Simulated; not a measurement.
# CdSe: how the settings move a single-point run

How sensitive is a single-point run of CdSe to its settings? A reference run comes first, then six runs with altered input. The cell is built on a prototype (rocksalt) and needn't be the phase found in nature.

Method: reference: DFT, PBE, plane waves, PAW.

2 further runs of the same task are left out: 1 for a known fault of the program, 1 that didn't finish.

### 1 The system as given

The structure is cubic, space group Fm-3m (No. 225). Conventional cell: a = 5.686 Å, b = 5.686 Å, c = 5.686 Å, α = 90.00°, β = 90.00°, γ = 90.00°. Around Cd (site symmetry m-3m) lie 6 Se at 2.84 Å. Se (site symmetry m-3m) is surrounded by 6 Cd at 2.84 Å.

As a file:

```cif
data_structure
_symmetry_space_group_name_H-M 'P 1'
_symmetry_Int_Tables_number 1
_cell_length_a 4.0205
_cell_length_b 4.0205
_cell_length_c 4.0205
_cell_angle_alpha 60.000
_cell_angle_beta 60.000
_cell_angle_gamma 60.000
_cell_volume 45.96
loop_
_atom_site_label
_atom_site_type_symbol
_atom_site_fract_x
_atom_site_fract_y
_atom_site_fract_z
_atom_site_occupancy
Cd1 Cd 0.00000 0.00000 0.00000 1
Se1 Se 0.50000 0.50000 0.50000 1
```

### 2 Reference

Input file input.yaml:

```yaml
crystal:
  lattice:
    - [0.0, 2.8429458735, 2.8429458735]
    - [2.8429458735, 0.0, 2.8429458735]
    - [2.8429458735, 2.8429458735, 0.0]
  atoms:
    - { symbol: Cd, position: [0.0, 0.0, 0.0] }
    - { symbol: Se, position: [0.5, 0.5, 0.5] }
kpoints:
  mp_grid: { grid: [6, 6, 6] }
hamiltonian:
  xc: pbe
scf:
  occupations: { method: fermi_dirac, width: 0.02 }
  n_extra_bands: 4
output:
  forces: true
  stress: true
  eigenvalues: true
```

Launch:

```console
> dft run input.yaml --threads 4 --pin off --max-ram 3686MiB --backend cpu --events-out ev --progress --plain --runs-dir out
```

From the output:

```text
[...]
Basis set: ecut = 420 eV, 893 PW (Γ), exchange–correlation on 54×54×54 points (8 copies of the dense FFT grid, shifted against one another)
[...]
k-points: 16 of 216
[...]
SCF iter   1: F=—  HF=-13724.490492 eV  |F-HF|=—  |Δ(HF+E_count)|=         —  Δρ=7.66e-4  dr2=1.92e-4  ethr=1.77e-3  ⟨swp⟩=5.2  Hψ=1456  notcnv=0
preconditioner: auto → LDOS  [insulator: Δε(μ)=0.256 eV  Ē_g=12.320 eV  σ=0.020 eV  W_gap=0.82  n_scr=14 (ndim 8)  ℏωp=23.2 eV  f_vac=0.033  D(μ)=1.18/eV (n_scr^D=8)  ε∞_Penn≈4.6  β→1.0]
SCF iter   2: F=—  HF=-13724.491386 eV  |F-HF|=—  |Δ(HF+E_count)|=   8.94e-4  Δρ=3.40e-4  dr2=3.76e-5  ethr=5.35e-7  ⟨swp⟩=2.2  Hψ=823  notcnv=0
[...]
SCF iter   5: F=-13724.491379 eV  HF=-13724.491379 eV  |F-HF|=2.35e-8  |Δ(HF+E_count)|=   2.64e-9  Δρ=4.87e-6  dr2=8.11e-9  ethr=7.71e-10  ⟨swp⟩=2.1  Hψ=621  notcnv=0
SCF iter   6: F=-13724.491379 eV  HF=-13724.491379 eV  |F-HF|=5.24e-10  |Δ(HF+E_count)|=   9.69e-9  Δρ=1.39e-6  dr2=3.72e-10  ethr=2.25e-11  ⟨swp⟩=2.0  Hψ=1083  notcnv=0
[...]
SCF converged after 6 iterations
Free energy (F): -13724.491379 eV
[...]
E sigma→0 (E₀):  -13724.490591 eV
[...]
Fermi energy:    10.550375 eV
[...]
  P = ⅓ Tr σ = 1.7667 GPa (17.667 kbar)
[...]
```

Wall time 0.83 s (4 threads of Arm Neoverse N1, shared host); peak memory 0.32 GiB.

### 3 Changed: ecutwfc 750

input.yaml, as its differences from that of step 2:

```diff
@@ -19 +19,3 @@
   eigenvalues: true
+basis:
+  ecutwfc: 750
```

Launch:

```console
> dft run input.yaml --threads 4 --pin off --max-ram 3686MiB --backend cpu --events-out ev --progress --plain --runs-dir out
```

Output, shortened:

```text
Warning: RAYON_NUM_THREADS=4 ignored (pool sized by the plan → 4); use --threads N
scf.n_extra_bands = 4 over 18 filled bands (N_el = 36.0): the run solves 22 bands
[...]
Pseudopotentials: kind: paw
Pseudopotential: Cd, paw, valence charge 20, recommended cutoff 420 eV (normal), Cd.paw
Pseudopotential: Se, paw, valence charge 16, recommended cutoff 420 eV (normal), Se.paw
Functional definition: PBE
[...]
Crystal: 2 atoms, lattice volume = 45.955 Å³
Basis set: ecut = 750 eV, 2109 PW (Γ), exchange–correlation on 72×72×72 points (8 copies of the dense FFT grid, shifted against one another)
Bands: 22, of which v1, the nominal top of the filled ones, is band 18 counted from 1 (17 counted from 0)
Symmetry: 48 space group operations
Space group: Fm-3m (ITA 225), of the structure as read, at distance tolerance 3.6e-5 Å
k-points: 16 of 216
[...]
SCF iter   1: F=—  HF=-13724.493289 eV  |F-HF|=—  |Δ(HF+E_count)|=         —  Δρ=8.74e-4  dr2=1.86e-4  ethr=1.77e-3  ⟨swp⟩=5.4  Hψ=1464  notcnv=0
[...]
SCF iter   6: F=-13724.494326 eV  HF=-13724.494326 eV  |F-HF|=6.89e-10  |Δ(HF+E_count)|=   3.33e-9  Δρ=7.97e-7  dr2=4.10e-10  ethr=1.94e-11  ⟨swp⟩=1.7  Hψ=1057  notcnv=0
[...]
SCF converged after 6 iterations
Free energy (F): -13724.494326 eV
[...]
E sigma→0 (E₀):  -13724.493538 eV
Entropy (-TS):   -0.001576 eV (-0.788 meV/atom)
Fermi energy:    10.549810 eV
[...]
--- Forces (eV/Å), atoms counted from 1 ---
  atom   1  Cd    -0.00000000     0.00000000     0.00000000
  atom   2  Se     0.00000000    -0.00000000    -0.00000000
[...]
--- Stress (GPa, compression-positive) ---
        1.761189       0.000000       0.000000
       -0.000000       1.761189      -0.000000
       -0.000000       0.000000       1.761189
  P = ⅓ Tr σ = 1.7612 GPa (17.612 kbar)
--- Band table (eV; the first three rows and the last of 16) ---
  k-point 0: bands = ["-91.4094", "-52.4781", "-52.4781", "-52.4781", "-36.2364", "-36.2364", "-36.2331", "-36.2331", "-36.2331", "-2.5238", "2.5860", "2.5860", "2.6032", "2.6032", "2.6032", "9.8893", "9.8893", "9.8893", "10.7763", "19.2524", "19.2524", "19.2524"]
[...]
```

Run time: 1.3 s. Hardware: 4 threads of Arm Neoverse N1, shared host; peak memory 0.39 GiB.

Changing the cutoff moves the energy by -1.5 meV/atom. More plane waves (750 against 420 eV) lower the energy, so the reference carries about that much basis error.

### 4 Changed: mp_grid.grid [5, 5, 5]

input.yaml, as its differences from that of step 2:

```diff
@@ -9,3 +9,3 @@
 kpoints:
-  mp_grid: { grid: [6, 6, 6] }
+  mp_grid: { grid: [5, 5, 5] }
 hamiltonian:
```

Launch:

```console
> dft run input.yaml --threads 4 --pin off --max-ram 3686MiB --backend cpu --events-out ev --progress --plain --runs-dir out
```

Output, shortened:

```text
Warning: RAYON_NUM_THREADS=4 ignored (pool sized by the plan → 4); use --threads N
scf.n_extra_bands = 4 over 18 filled bands (N_el = 36.0): the run solves 22 bands
[...]
Pseudopotentials: kind: paw
Pseudopotential: Cd, paw, valence charge 20, recommended cutoff 420 eV (normal), Cd.paw
Pseudopotential: Se, paw, valence charge 16, recommended cutoff 420 eV (normal), Se.paw
Functional definition: PBE
[...]
Crystal: 2 atoms, lattice volume = 45.955 Å³
Basis set: ecut = 420 eV, 893 PW (Γ), exchange–correlation on 54×54×54 points (8 copies of the dense FFT grid, shifted against one another)
Bands: 22, of which v1, the nominal top of the filled ones, is band 18 counted from 1 (17 counted from 0)
Symmetry: 48 space group operations
Space group: Fm-3m (ITA 225), of the structure as read, at distance tolerance 3.6e-5 Å
k-points: 10 of 125
[...]
SCF iter   1: F=—  HF=-13724.454221 eV  |F-HF|=—  |Δ(HF+E_count)|=         —  Δρ=1.50e-3  dr2=1.36e-3  ethr=1.77e-3  ⟨swp⟩=5.4  Hψ=922  notcnv=0
[...]
SCF iter   6: F=-13724.454828 eV  HF=-13724.454828 eV  |F-HF|=2.79e-9  |Δ(HF+E_count)|=   1.39e-7  Δρ=5.49e-6  dr2=8.43e-9  ethr=2.78e-10  ⟨swp⟩=5.0  Hψ=940  notcnv=0
[...]
SCF converged after 6 iterations
Free energy (F): -13724.454828 eV
[...]
E sigma→0 (E₀):  -13724.453650 eV
Entropy (-TS):   -0.002355 eV (-1.178 meV/atom)
Fermi energy:    10.618384 eV
[...]
--- Forces (eV/Å), atoms counted from 1 ---
  atom   1  Cd    -0.00000000     0.00000000    -0.00000000
  atom   2  Se     0.00000000    -0.00000000    -0.00000000
[...]
--- Stress (GPa, compression-positive) ---
        1.896965      -0.000000       0.000000
        0.000000       1.896965       0.000000
        0.000000      -0.000000       1.896965
  P = ⅓ Tr σ = 1.8970 GPa (18.970 kbar)
--- Band table (eV; the first three rows and the last of 10) ---
[... band rows left out ...]
[...]
```

Run time: 0.72 s. Hardware: 4 threads of Arm Neoverse N1, shared host; peak memory 0.31 GiB.

Changing the k-point mesh moves the energy by +18.3 meV/atom, and the mesh shows a spacing of 0.07 eV at the Fermi level, which on a coarse mesh need not be a gap. The energy is not variational in the mesh, so the sign tells nothing. A gap read on a mesh depends on which points the mesh holds, and a coarse mesh shifts the density too.

### 5 Changing settings: n_extra_bands 1

input.yaml, as its differences from that of step 2:

```diff
@@ -14,3 +14,3 @@
   occupations: { method: fermi_dirac, width: 0.02 }
-  n_extra_bands: 4
+  n_extra_bands: 1
 output:
```

Launch:

```console
> dft run input.yaml --threads 4 --pin off --max-ram 3686MiB --backend cpu --events-out ev --progress --plain --runs-dir out
```

Output, shortened:

```text
Warning: RAYON_NUM_THREADS=4 ignored (pool sized by the plan → 4); use --threads N
scf.n_extra_bands = 1 over 18 filled bands (N_el = 36.0): the run solves 19 bands
[...]
Pseudopotentials: kind: paw
Pseudopotential: Cd, paw, valence charge 20, recommended cutoff 420 eV (normal), Cd.paw
Pseudopotential: Se, paw, valence charge 16, recommended cutoff 420 eV (normal), Se.paw
Functional definition: PBE
[...]
Crystal: 2 atoms, lattice volume = 45.955 Å³
Basis set: ecut = 420 eV, 893 PW (Γ), exchange–correlation on 54×54×54 points (8 copies of the dense FFT grid, shifted against one another)
Bands: 19, of which v1, the nominal top of the filled ones, is band 18 counted from 1 (17 counted from 0)
Symmetry: 48 space group operations
Space group: Fm-3m (ITA 225), of the structure as read, at distance tolerance 3.6e-5 Å
k-points: 16 of 216
[...]
SCF iter   1: F=—  HF=-13724.490436 eV  |F-HF|=—  |Δ(HF+E_count)|=         —  Δρ=7.59e-4  dr2=1.89e-4  ethr=1.77e-3  ⟨swp⟩=5.1  Hψ=1197  notcnv=0
[...]
SCF iter   6: F=-13724.491379 eV  HF=-13724.491379 eV  |F-HF|=4.22e-10  |Δ(HF+E_count)|=   1.19e-8  Δρ=1.46e-6  dr2=4.23e-10  ethr=2.23e-11  ⟨swp⟩=2.0  Hψ=1025  notcnv=0
[...]
SCF converged after 6 iterations
Free energy (F): -13724.491379 eV
[...]
E sigma→0 (E₀):  -13724.490591 eV
Entropy (-TS):   -0.001576 eV (-0.788 meV/atom)
Fermi energy:    10.550375 eV
[...]
--- Forces (eV/Å), atoms counted from 1 ---
  atom   1  Cd    -0.00000000    -0.00000000    -0.00000000
  atom   2  Se    -0.00000000     0.00000000     0.00000000
[...]
--- Stress (GPa, compression-positive) ---
        1.766669      -0.000000       0.000000
       -0.000000       1.766669      -0.000000
        0.000000      -0.000000       1.766669
  P = ⅓ Tr σ = 1.7667 GPa (17.667 kbar)
--- Band table (eV; the first three rows and the last of 16) ---
  k-point 0: bands = ["-91.4033", "-52.4740", "-52.4740", "-52.4740", "-36.2333", "-36.2333", "-36.2300", "-36.2300", "-36.2300", "-2.5236", "2.5878", "2.5878", "2.6049", "2.6049", "2.6049", "9.8896", "9.8896", "9.8896", "10.7763"]
[...]
```

Run time: 0.92 s. Hardware: 4 threads of Arm Neoverse N1, shared host; peak memory 0.31 GiB.

Energy and cycle count are those of the reference, so the change (band count) left the result and the number of cycles as they were.

### 6 Changing settings: symmetry.detect false

input.yaml, as its differences from that of step 2:

```diff
@@ -8,2 +8,3 @@
     - { symbol: Se, position: [0.5, 0.5, 0.5] }
+  symmetry: { detect: false }
 kpoints:
```

Launch:

```console
> dft run input.yaml --threads 4 --pin off --max-ram 3686MiB --backend cpu --events-out ev --progress --plain --runs-dir out
```

Output, shortened:

```text
Warning: RAYON_NUM_THREADS=4 ignored (pool sized by the plan → 4); use --threads N
scf.n_extra_bands = 4 over 18 filled bands (N_el = 36.0): the run solves 22 bands
[...]
Pseudopotentials: kind: paw
Pseudopotential: Cd, paw, valence charge 20, recommended cutoff 420 eV (normal), Cd.paw
Pseudopotential: Se, paw, valence charge 16, recommended cutoff 420 eV (normal), Se.paw
Functional definition: PBE
[...]
Crystal: 2 atoms, lattice volume = 45.955 Å³
Basis set: ecut = 420 eV, 893 PW (Γ), exchange–correlation on 54×54×54 points (8 copies of the dense FFT grid, shifted against one another)
Bands: 22, of which v1, the nominal top of the filled ones, is band 18 counted from 1 (17 counted from 0)
Symmetry: 1 space group operations
k-points: 112 of 216 (time reversal used)
[...]
SCF iter   1: F=—  HF=-13724.490501 eV  |F-HF|=—  |Δ(HF+E_count)|=         —  Δρ=7.63e-4  dr2=1.91e-4  ethr=1.77e-3  ⟨swp⟩=5.1  Hψ=10226  notcnv=0
[...]
SCF iter   6: F=-13724.491379 eV  HF=-13724.491379 eV  |F-HF|=4.98e-10  |Δ(HF+E_count)|=   1.00e-8  Δρ=1.39e-6  dr2=3.86e-10  ethr=2.37e-11  ⟨swp⟩=1.9  Hψ=7625  notcnv=0
[...]
SCF converged after 6 iterations
Free energy (F): -13724.491379 eV
[...]
E sigma→0 (E₀):  -13724.490591 eV
Entropy (-TS):   -0.001576 eV (-0.788 meV/atom)
Fermi energy:    10.550374 eV
[...]
--- Forces (eV/Å), atoms counted from 1 ---
  atom   1  Cd    -0.00000015     0.00000029     0.00000022
  atom   2  Se     0.00000003     0.00000000    -0.00000005
[...]
--- Stress (GPa, compression-positive) ---
        1.766673      -0.000000      -0.000000
       -0.000000       1.766673      -0.000000
       -0.000000      -0.000000       1.766674
  P = ⅓ Tr σ = 1.7667 GPa (17.667 kbar)
--- Band table (eV; the first three rows and the last of 112) ---
  k-point 0: bands = ["-91.4033", "-52.4740", "-52.4740", "-52.4740", "-36.2333", "-36.2333", "-36.2300", "-36.2300", "-36.2300", "-2.5236", "2.5878", "2.5878", "2.6049", "2.6049", "2.6049", "9.8896", "9.8896", "9.8896", "10.7763", "19.2536", "19.2536", "19.2536"]
[...]
```

Run time: 4.1 s. Hardware: 4 threads of Arm Neoverse N1, shared host; peak memory 0.43 GiB.

Energy and cycle count are those of the reference, so the change (use of symmetry) left the result and the number of cycles as they were.

### 7 A further run, with the input changed

input.yaml, as its differences from that of step 2:

```diff
@@ -14,3 +14,3 @@
   occupations: { method: fermi_dirac, width: 0.02 }
-  n_extra_bands: 4
+  n_extra_bands: 0
 output:
```

Launch:

```console
> dft run input.yaml --threads 4 --pin off --max-ram 3686MiB --backend cpu --events-out ev --progress --plain --runs-dir out
```

Output:

```text
Error: inconsistent input (scf.n_extra_bands, scf.occupations.method): n_bands = 18 leaves no empty band above the 18 bands per channel that the deck's 36 electrons occupy, and the occupations search for the Fermi level (a smearing at a finite width, or tetrahedra): a level found among occupied bands alone can fill a metal as an insulator; raise scf.n_extra_bands until at least 19 bands are solved (omitted, it auto-derives to 22) (see scf.n_extra_bands in the input reference)
```

Wall time 0.08 s (4 threads of Arm Neoverse N1, shared host); peak memory 0.08 GiB.

### 8 Why it ended so

The run ended at the input check. The line that matters: «inconsistent input (scf.n_extra_bands, scf.occupations.method): n_bands = 18 leaves no empty band above the 18 bands per channel that the deck's 36 electrons occupy ...»

In the input, scf.n_extra_bands is 0. There are no spare bands for the search of the Fermi level.

The cure: set scf.n_extra_bands to 4.

### 9 Changed: occupations.method methfessel_paxton, occupations.width 0.2

input.yaml, as its differences from that of step 2:

```diff
@@ -13,3 +13,3 @@
 scf:
-  occupations: { method: fermi_dirac, width: 0.02 }
+  occupations: { method: methfessel_paxton, width: 0.2 }
   n_extra_bands: 4
```

Launch:

```console
> dft run input.yaml --threads 4 --pin off --max-ram 3686MiB --backend cpu --events-out ev --progress --plain --runs-dir out
```

Output, shortened:

```text
Warning: RAYON_NUM_THREADS=4 ignored (pool sized by the plan → 4); use --threads N
scf.n_extra_bands = 4 over 18 filled bands (N_el = 36.0): the run solves 22 bands
[...]
Pseudopotentials: kind: paw
Pseudopotential: Cd, paw, valence charge 20, recommended cutoff 420 eV (normal), Cd.paw
Pseudopotential: Se, paw, valence charge 16, recommended cutoff 420 eV (normal), Se.paw
Functional definition: PBE
[...]
Crystal: 2 atoms, lattice volume = 45.955 Å³
Basis set: ecut = 420 eV, 893 PW (Γ), exchange–correlation on 54×54×54 points (8 copies of the dense FFT grid, shifted against one another)
Bands: 22, of which v1, the nominal top of the filled ones, is band 18 counted from 1 (17 counted from 0)
Symmetry: 48 space group operations
Space group: Fm-3m (ITA 225), of the structure as read, at distance tolerance 3.6e-5 Å
k-points: 16 of 216
[...]
SCF iter   5: F=-13724.490435 eV  HF=-13724.490436 eV  |F-HF|=5.46e-8  |Δ(HF+E_count)|=   1.39e-7  S|Δr|=    0.00e0  Δρ=9.53e-6  dr2=6.59e-8  ethr=2.78e-10  ⟨swp⟩=5.0  Hψ=1441  notcnv=0
[...]
SCF converged after 5 iterations
Stability not checked: this state was not tested for a lower state beside it, because cold or Methfessel-Paxton smearing, or corrected tetrahedra, fill the levels in a way that the test cannot read (fill_not_monotonic; see scf.lower_state_search)
Free energy (F): -13724.490435 eV
[...]
E sigma→0 (E₀):  -13724.490638 eV
Entropy (-TS):   0.000811 eV (0.406 meV/atom)
Fermi energy:    10.592209 eV
[...]
--- Forces (eV/Å), atoms counted from 1 ---
  atom   1  Cd    -0.00000000     0.00000000    -0.00000000
  atom   2  Se     0.00000000    -0.00000000     0.00000000
[...]
--- Stress (GPa, compression-positive) ---
        1.757627      -0.000000       0.000000
       -0.000000       1.757627       0.000000
       -0.000000      -0.000000       1.757627
  P = ⅓ Tr σ = 1.7576 GPa (17.576 kbar)
--- Band table (eV; the first three rows and the last of 16) ---
[... band rows left out ...]
[...]
```

It took 0.76 s on 4 threads of Arm Neoverse N1, shared host; peak memory 0.32 GiB.

Changing the smearing hardly moves the energy: 0.0 meV/atom. Cost: 5 SCF cycles against 6.

### 10 Comparison

| run | ending | energy change | pressure (GPa) | gap (eV) | force (eV/Å) | cycles | time |
| --- | --- | --- | --- | --- | --- | --- | --- |
| reference | converged | 0 | 1.8 | 0.00 | 0.00 | 6 | 0.83 s |
| 1: ecutwfc 750 | converged | -1.5 meV/atom | 1.8 | 0.00 | 0.00 | 6 | 1.3 s |
| 2: mp_grid.grid [5, 5, 5] | converged | +18.3 meV/atom | 1.9 | 0.07 | 0.00 | 6 | 0.72 s |
| 3: n_extra_bands 1 | converged | 0.0 meV/atom | 1.8 | 0.00 | 0.00 | 6 | 0.92 s |
| 4: symmetry.detect false | converged | 0.0 meV/atom | 1.8 | 0.00 | 0.00 | 6 | 4.1 s |
| 5: n_extra_bands 0 | refused | - | - | - | - | - | 0.08 s |
| 6: occupations.method methfessel_paxton, occupations.width 0.2 | converged | 0.0 meV/atom (σ→0) | 1.8 | 0.00 | 0.00 | 5 | 0.76 s |

Residual by cycle in the longest SCF loop of each run; runs are numbered as in the table. The quantity is the density residual dr2, in eV.

| cycle | reference | run 1 | run 2 | run 3 | run 4 | run 6 |
| --- | --- | --- | --- | --- | --- | --- |
| 1 | 1.9e-4 | 1.9e-4 | 0.00136 | 1.9e-4 | 1.9e-4 | 2.0e-4 |
| 2 | 3.8e-5 | 2.0e-5 | 2.6e-4 | 3.6e-5 | 3.7e-5 | 2.3e-5 |
| 3 | 4.7e-6 | 2.8e-6 | 6.7e-5 | 4.9e-6 | 4.8e-6 | 4.7e-6 |
| 4 | 2.8e-7 | 2.2e-7 | 1.1e-5 | 2.6e-7 | 2.9e-7 | 1.3e-7 |
| 5 | 8.1e-9 | 7.0e-9 | 5.5e-7 | 8.0e-9 | 8.5e-9 | 6.6e-8 |
| 6 | 3.7e-10 | 4.1e-10 | 8.4e-9 | 4.2e-10 | 3.9e-10 | - |

Semilocal functionals close small gaps, so the missing gap need not be the real solid's. Of the variants the dearest is «symmetry.detect false» (4.1 s), the cheapest «mp_grid.grid [5, 5, 5]» (0.72 s), on a shared host. 1 of the 6 altered inputs did not end normally.
